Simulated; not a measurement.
The calculation used an electronic-structure code, DFT PBE, scalar-relativistic, plane waves, PAW. Settings: cutoff 420 eV, Γ-centred meshes spaced at most about 0.3 Å⁻¹, and about 0.25 Å⁻¹ or finer for metals (2π included), Gaussian smearing. No spin polarisation in the final relaxations.

Temperature and zero-point effects are left out. All come from trial cells, and lower structures may exist.

Question: These unrelaxed guesses for MgS5 are each relaxed within their symmetry. Order them by the energy at which they end, lowest first.
A.

```xyz
6
Lattice="5.9206 0.0000 0.0000 -2.9603 5.1274 0.0000 0.0000 0.0000 5.5032" Properties=species:S:1:pos:R:3 pbc="T T T"
Mg    0.0000    0.0000    0.0000
S    -2.0152    3.4905    2.7516
S     4.0304    0.0000    2.7516
S     0.9451    1.6370    2.7516
S     2.9603    1.7091    0.0000
S     0.0000    3.4183    0.0000
```

B.

```xyz
6
Lattice="5.8671 0.0000 0.0000 -2.9335 5.0811 0.0000 0.0000 0.0000 4.8272" Properties=species:S:1:pos:R:3 pbc="T T T"
Mg    0.0000    0.0000    2.4136
S     0.0000    3.3874    2.4136
S    -1.9877    3.4428    0.0000
S     3.9755    0.0000    0.0000
S     0.9458    1.6382    0.0000
S     2.9335    1.6937    2.4136
```

C.

```xyz
6
Lattice="4.9190 0.0000 0.0000 -2.4595 4.2600 0.0000 0.0000 0.0000 6.6773" Properties=species:S:1:pos:R:3 pbc="T T T"
Mg    0.0000    0.0000    3.3387
S     2.4595    1.4200    5.3151
S     0.0000    0.0000    0.0000
S     2.4595    1.4200    1.3622
S     0.0000    2.8400    1.3622
S     0.0000    2.8400    5.3151
```

D.

```xyz
6
Lattice="3.3822 0.0000 0.0000 -1.6911 2.9291 0.0000 0.0000 0.0000 17.0912" Properties=species:S:1:pos:R:3 pbc="T T T"
Mg    0.0000    0.0000    0.0000
S     1.6911    0.9764   14.2704
S     0.0000    0.0000   11.4053
S     1.6911    0.9764    8.5456
S     0.0000    0.0000    5.6859
S     1.6911    0.9764    2.8209
```

Answer: C (ends in P6/mmm, 0 meV/atom), A (ends in P-62m, 231 meV/atom), B (ends in P-62m, 273 meV/atom), D (ends in P-6m2, 285 meV/atom). Even the lowest end lies +0.04 eV/atom against the elements.

The k mesh leaves some 4 meV/atom of noise in the energy of each metallic cell. No dispersion correction is applied, so the spacing and binding between layers, chains or molecules are poorly described (P6/mmm, P-62m at 22.6 Å³/atom, P-6m2), and this can change margins and order among such cells. A magnetic state wasn't ruled out in cells without spin, among them P-62m at 22.6 Å³/atom. Cells relaxed within their symmetry can be saddle points. Some types were kept out of the candidates beforehand, so the set may lack a known form.

Time and hardware: 4 of the runs behind this (PBE cell relaxation; inputs of 6 atoms) took 38 s to 2.8 min of wall time each, on one thread of Arm Neoverse V1. Launch command: `dft run input.yaml --threads 1 --pin off --max-ram 2560MiB --backend cpu --events-out ev --progress --plain --runs-dir out`. The hosts were shared, so the times are rough. The program was a development build.
